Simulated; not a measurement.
## YVO4: ¹⁷O NMR of the central transition

Cell: a COD entry, ions relaxed with PBE at fixed cell.

Space group I4_1/amd:1 (No. 141); a = 7.1200, c = 6.2890 Å.

```
site  Wyckoff  site symmetry       x       y       z
   Y       4a           -4m2  0.0000  0.5000  0.2500
   V       4b           -4m2  0.0000  0.0000  0.5000
   O      16h            .m.  0.0000  0.1851  0.3259
```

One atom of each set is listed; the run and its k-mesh use a cell of 12 atoms with edges of 5.94, 5.94, 5.94 Å.

Level of theory: DFT, r2SCAN, plane waves and PAW, scalar-relativistic, 500 eV cutoff, Γ-centred 5×5×5 k-points, Fermi–Dirac smearing 0.02 eV.

¹⁷O has I = 5/2 and Q = -25.58 mb (Pyykkö 2018); at 7.05 T its Larmor frequency is ν₀ = 40.7 MHz. Only the quadrupole interaction is simulated: positions count from each site's isotropic chemical shift, and J coupling is left out, as are shift anisotropy and dipolar coupling, which fast spinning averages.

Simulated pattern of one O site (fast magic-angle spinning, Gaussian broadening 0.02 kHz):

| offset (kHz) | height |
| --- | --- |
| -0.6592 | 0 |
| -0.6414 | 0 |
| -0.6237 | 4 |
| -0.6059 | 8 |
| -0.5881 | 8 |
| -0.5703 | 9 |
| -0.5526 | 13 |
| -0.5348 | 20 |
| -0.5170 | 21 |
| -0.4993 | 22 |
| -0.4815 | 23 |
| -0.4637 | 24 |
| -0.4459 | 26 |
| -0.4282 | 27 |
| -0.4104 | 29 |
| -0.3926 | 31 |
| -0.3749 | 34 |
| -0.3571 | 42 |
| -0.3393 | 81 |
| -0.3215 | 100 |
| -0.3038 | 80 |
| -0.2860 | 74 |
| -0.2682 | 76 |
| -0.2505 | 88 |
| -0.2327 | 81 |
| -0.2149 | 64 |
| -0.1971 | 56 |
| -0.1794 | 50 |
| -0.1616 | 46 |
| -0.1438 | 43 |
| -0.1261 | 41 |
| -0.1083 | 38 |
| -0.0905 | 36 |
| -0.0728 | 35 |
| -0.0550 | 33 |
| -0.0372 | 32 |
| -0.0194 | 28 |
| -0.0017 | 10 |
| 0.0161 | 0 |
| 0.0339 | 0 |

Question: Which |C_Q| and η does the pattern imply?

Answer: The pattern spans 0.618 kHz before broadening and its centre of gravity is at -0.270 kHz, which fixes P_Q; the places of the horns and steps fix η. That gives P_Q = 1.35 MHz, |C_Q| = 1.25 MHz and η = 0.72. The sign of C_Q can't be read from the pattern.

At O V_zz points along its bond to V (within 11°).

The largest force is 0.3 eV/Å, so the atoms aren't at the calculated equilibrium and relaxing them would move these values.

The run behind this (12 atoms in its input) took 36 s of wall time on one thread of Arm Neoverse V1. The command was `dft run input.yaml --threads 1 --pin off --max-ram 2560MiB --backend cpu --events-out ev --progress --plain --runs-dir out`. The host was shared, and the program was a development build.
